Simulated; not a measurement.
## Forms of SiAs5: one energy to predict

All numbers below come from DFT PBE, scalar-relativistic, plane waves, PAW. Settings: cutoff 420 eV, Γ-centred meshes spaced at most about 0.3 Å⁻¹, and about 0.25 Å⁻¹ or finer for metals (2π included), Gaussian smearing. No spin polarisation.

Temperature and zero-point effects are left out. Rows are sorted by volume; energies count from the lowest form computed. Coordination counts As atoms around Si (those within 1.25 times the shortest such distance or 1.15 times the sum of covalent radii; the shortest distance is added where it is long for a bond). The table shows 5 of 6 forms computed.

```tsv
row	form	source	atoms	coordination	V (Å³/atom)	gap on mesh (eV)	ΔE (meV/atom)
1	P-6m2	invented	6	Si 6	19.0	0	14
2	P-62m	invented	6	Si 12 from 3.0 Å	19.4	0	0
3	F-43m	invented	6	Si 16 from 3.2 Å	20.0	0	211
4	P-6m2	invented	6	Si 12 from 3.0 Å	20.6	0	141
5	P-43m	invented	6	Si 4	28.3	0	?
```

The cell of row 5:

```yaml
crystal:
  lattice:
    - [5.53918, 0.00000, 0.00000]
    - [0.00000, 5.53918, 0.00000]
    - [0.00000, 0.00000, 5.53918]
  atoms:
    - { symbol: Si, position: [0.50000, 0.50000, 0.50000] }
    - { symbol: As, position: [0.74289, 0.74289, 0.74289] }
    - { symbol: As, position: [0.25711, 0.25711, 0.74289] }
    - { symbol: As, position: [0.25711, 0.74289, 0.25711] }
    - { symbol: As, position: [0.74289, 0.25711, 0.25711] }
    - { symbol: As, position: [0.00000, 0.00000, 0.00000] }
```

Question: Estimate the missing energy, and say where the row ranks.

Answer: 0.45 eV/atom, which puts it above row 3, the highest in the table. Counting As atoms around Si, row 5 has Si 4 and the lowest form (row 2) has Si 12 from 3.0 Å. Row 5 and the lowest form (row 2) both hold As–As units of three or more atoms.

An observed structure of this formula, if there is one, may be missing.

No dispersion correction is applied, so the spacing and binding between layers, chains or molecules are poorly described (P-6m2 at 19.0 Å³/atom), and this can change margins and order among such cells. In P-62m, P-6m2 at 19.0 Å³/atom, P-6m2 at 20.6 Å³/atom, F-43m, P-43m an odd number of electrons in the primitive cell allows no gap without spin; a larger cell or a magnetic state could open one. Cells relaxed within their symmetry can be saddle points. Some structure types and database cells were kept out of the candidates from the start, so a known form may be missing.

The estimated 0.45 eV/atom for row 5 is chemically reasonable, even though silicon has its preferred tetrahedral environment there. The strain sits on arsenic: the cell places one As at the centre of a tetrahedron of As atoms, each of which forms a straight bridge to Si. Arsenic normally favours three pyramidal bonds and a lone pair, so both the linear bridges and the four-bonded centre are unfavourable, and the open framework offers few other contacts to compensate.

Neither density nor the Si count explains the whole ranking. Row 3 is denser than row 4 but lies higher, and rows 2 and 4 share the entry Si 12 from 3.0 Å yet differ by 141 meV/atom. Contacts that long are too weak to count as ordinary Si–As bonds, which suggests that the arrangement of the arsenic sublattice matters more. The ranking doesn't show whether any of these forms would survive decomposition into arsenic and a silicon-richer arsenide.
